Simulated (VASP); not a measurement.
Wanted: the native input for a VASP 6.6.1 run.

| Quantity | Value |
| --- | --- |
| Task | relaxation of cell and atoms |
| Functional | r2SCAN |
| Dispersion | rVV10 |
| Potentials or basis | VASP PAW PBE potentials, release 64 (Pt, Se) |
| Cutoff | 600 eV |
| k mesh | 12 × 12 × 1 |
| Occupations | gaussian, width 0.03 eV |
| Spin | no spin polarisation |
| Further INCAR settings | ALGO = Normal; EDIFF = 1e-07; IBRION = 2; EDIFFG = -0.005; NSW = 90; ISIF = 3 |

The structure of PtSe2 lies in POSCAR:

```
PtSe2                                   
1.0
    3.5810838290     -0.0000000000      0.0000000000
   -1.7905419145      3.1013095687      0.0000000000
    0.0000000000      0.0000000000     21.1145639800
  Pt              Se            
     1     2
Direct
     0.0000000000000000    0.0000000000000000    0.5000000000000000
     0.3333333300000021    0.6666666699999979    0.5702413424134388
     0.3333333300000021    0.6666666699999979    0.4297586575865612
```

The cell was built by a generator and needn't be a form met in nature.

One way to write it, as run:

INCAR

```
SYSTEM = PtSe2
PREC = Accurate ; ENCUT = 600
EDIFF = 1E-7 ; ISMEAR = 0
SIGMA = 0.03 ; LREAL = .False.
LASPH = .True. ; NELM = 120
ALGO = Normal ; ISIF = 3
LWAVE = .False. ; LCHARG = .False.
METAGGA = R2SCAN ; LMIXTAU = .True.
LUSE_VDW = .True. ; IVDW_NL = 2
BPARAM = 11.95 ; CPARAM = 0.0093
IBRION = 2 ; NSW = 90
EDIFFG = -0.005 ; LATTICE_CONSTRAINTS = .TRUE. .TRUE. .FALSE.
```

KPOINTS

```
Automatic mesh
0
Gamma
  12 12 1
  0 0 0
```

Potentials or basis: VASP PAW PBE potentials, release 64 (Pt, Se).

Run with:

```sh
$ cat potpaw_PBE.64/Pt/POTCAR potpaw_PBE.64/Se/POTCAR > POTCAR
$ mpirun -np 1 vasp_std > vasp.out
```

It gave:

```json
{
  "Relaxed volume": "78.18 Å³/atom",
  "Relaxed cell": "a = 3.582 Å, b = 3.582 Å, c = 21.115 Å, α = 90.00°, β = 90.00°, γ = 120.00°",
  "Space group after relaxing (to 0.05 Å)": "P-6m2 (No. 187)",
  "Energy gained by relaxing": "-0.2 meV/atom",
  "Ionic steps": "5",
  "Band gap on the k mesh": "none (metal or under the smearing width)"
}
```

Caveat: the PAW data sets were made with another functional, which shifts forces and pressure a little.

Wall time 2 h on 1 thread of AMD EPYC 7R13 Processor (Zen 3), on a shared host, peak memory 1.1 GiB.
